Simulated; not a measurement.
# Calculated ¹³⁵Ba NMR of the central transition for Ba3MgTa2O9

Cell: a Materials Project structure (computed, not necessarily an observed phase), its atoms then relaxed with PBE in this cell.

Space group P-3m1 (No. 164); a = 5.8434, c = 7.1787 Å, γ = 120.00°.

```csv
site,Wyckoff,site symmetry,x,y,z
Ba1,2d,3m.,0.3333,0.6667,0.6647
Ba2,1a,-3m.,0.0000,0.0000,0.0000
Mg,1b,-3m.,0.0000,0.0000,0.5000
Ta,2d,3m.,0.3333,0.6667,0.1770
O7,6i,.m.,0.8276,0.1724,0.6758
O13,3e,.2/m.,0.5000,0.0000,0.0000
```

One atom of each set is listed.

Level of theory: DFT, r2SCAN, plane waves and PAW, scalar-relativistic, 500 eV cutoff, Γ-centred 5×5×3 k-points, Fermi–Dirac smearing 0.02 eV.

¹³⁵Ba has I = 3/2 and Q = 153.0 mb (Pyykkö 2018); at 14.1 T its Larmor frequency is ν₀ = 60.0 MHz (from the bare nuclear moment; shielding lowers the observed one by a per cent or two). Only the quadrupole interaction is simulated: positions count from each site's isotropic chemical shift, and J coupling is left out, as are shift anisotropy and dipolar coupling, which fast spinning averages.

**Question.** Simulate the second-order pattern (fast magic-angle spinning, Gaussian broadening 0.2 kHz) of site Ba2 (12 O at 2.91–2.92 Å).

**Answer.** The calculation gives C_Q = -2.20 MHz and η = 0.00, so ν_Q = 1.10 MHz and the centre of gravity lies at -33.5 ppm (-2.01 kHz).

(offset (kHz), height): (-5.210, 0), (-5.004, 4), (-4.799, 6), (-4.593, 6), (-4.388, 6), (-4.182, 6), (-3.977, 7), (-3.771, 7), (-3.565, 7), (-3.360, 12), (-3.154, 73), (-2.949, 75), (-2.743, 53), (-2.538, 47), (-2.332, 44), (-2.126, 43), (-1.921, 43), (-1.715, 44), (-1.510, 47), (-1.304, 53), (-1.099, 64), (-0.893, 100), (-0.687, 80), (-0.482, 3)

An axis of threefold or higher order runs through Ba2, so V_zz lies along it and η is zero.

At this cell the principal stresses reach 5 GPa in size with r2SCAN, which can matter for small gradients. The largest force is 0.3 eV/Å, so the atoms aren't at the calculated equilibrium and relaxing them would move these values. Without spin–orbit coupling (the program notes it for Ba) the gradients can shift by some per cent, and by up to a factor of two, as the program warns.

Hardware: 1 thread of Arm Neoverse V2 (aarch64; 8 cores open to the job, memory cap 2.5 GiB, no GPU), a shared host with a load of 0.2 a core. Wall time 36 s, CPU time 36 s, peak memory 1 GiB.
